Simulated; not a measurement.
Input and command of a plane-wave DFT calculation:

```yaml
crystal:
  lattice:
    - [4.2555189485, 0.0, 0.0]
    - [-2.1277594742, 3.6853875157, 0.0]
    - [0.0, 0.0, 2.7878103866]
  atoms:
    - { symbol: Zn, position: [0.3333333333, 0.6666666667, 0.3769189853] }
    - { symbol: Zn, position: [0.6666666667, 0.3333333333, 0.6230810147] }
    - { symbol: Pt, position: [0.0, 0.0, 0.0] }
basis:
  ecutwfc: 420
kpoints:
  mp_grid: { grid: [12, 12, 16] }
hamiltonian:
  xc: pbe
scf:
  occupations: { method: gaussian, width: 0.1 }
output:
  forces: true
  stress: true
  eigenvalues: true
relax:
  adjacent_minimum: "off"
  f_tol: 0.01
  max_steps: 80
  cell: { stress_tol: 0.05 }
```

```bash
dft run input.yaml --threads 1 --pin off --max-ram 2560MiB --backend cpu --events-out ev --progress --plain --runs-dir out
```

Processor: Arm Neoverse V1, 1 thread, on a host shared with other jobs.

Problem. How long does it run, and how much memory does it take?

Solution. About 71 s on 1 thread of Arm Neoverse V1, with other jobs on the host, peak memory 0.52 GiB. It solves 26 bands at 255 k points (the mesh reduced by the symmetry that the task leaves, which can be less than the crystal's) with about 879 plane waves (on the last cell), in 26 SCF iterations over 4 ionic steps.
